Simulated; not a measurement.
**Structures of BaSc3: which is lowest?**

Plane-wave DFT with scalar-relativistic PAW potentials, cutoff 420 eV, Γ-centred meshes chosen by cell and gap, Gaussian smearing with energies taken to zero width. Every cell was relaxed (cell and atoms) in a run of its own, within the symmetry of its start. Functional: PBE.

Relaxed structures (starts from databases or built by putting these elements on another compound's sites):
A. Pm-3n, 8 atoms in the computed cell, a = 6.201 Å; sites (symmetry × multiplicity) Ba m-3. × 2, Sc -4m.2 × 6; start: built
B. Pm-3m, 4 atoms in the computed cell, a = 4.947 Å; sites (symmetry × multiplicity) Ba m-3m × 1, Sc 4/mm.m × 3; start: built

Problem. Rank them by energy. Could pressure change the order?

Solution.
| structure | group | E − E(lowest) (meV/atom) | V (Å³/atom) | gap on mesh (eV) |
| --- | --- | --- | --- | --- |
| B | Pm-3m | 0.0 | 30.28 | 0.00 |
| A | Pm-3n | 66 | 29.81 | 0.00 |

B is lowest, 66 meV/atom under A. The two lowest differ in volume by under 3 %, too little for a first-order estimate of what pressure does to that pair (other pairs aren't weighed here); with rigid cells even 3 % in favour of the higher one would need about 12 GPa. Other structures may lie lower than all of these, and vibrations aren't counted.

Spin-orbit coupling is left out, which matters for the bands of heavy elements.

Of two timed runs behind this (PBE cell relaxation; inputs of 4 to 8 atoms), the shorter took 24 s of wall time and the longer 55 s, on one thread of Intel Xeon 6975P-C (Granite Rapids). Launch command: `dft run input.yaml --threads 1 --pin off --max-ram 2560MiB --backend cpu --events-out ev --progress --plain --runs-dir out`. The hosts were shared, so the times are rough. The program was a development build.
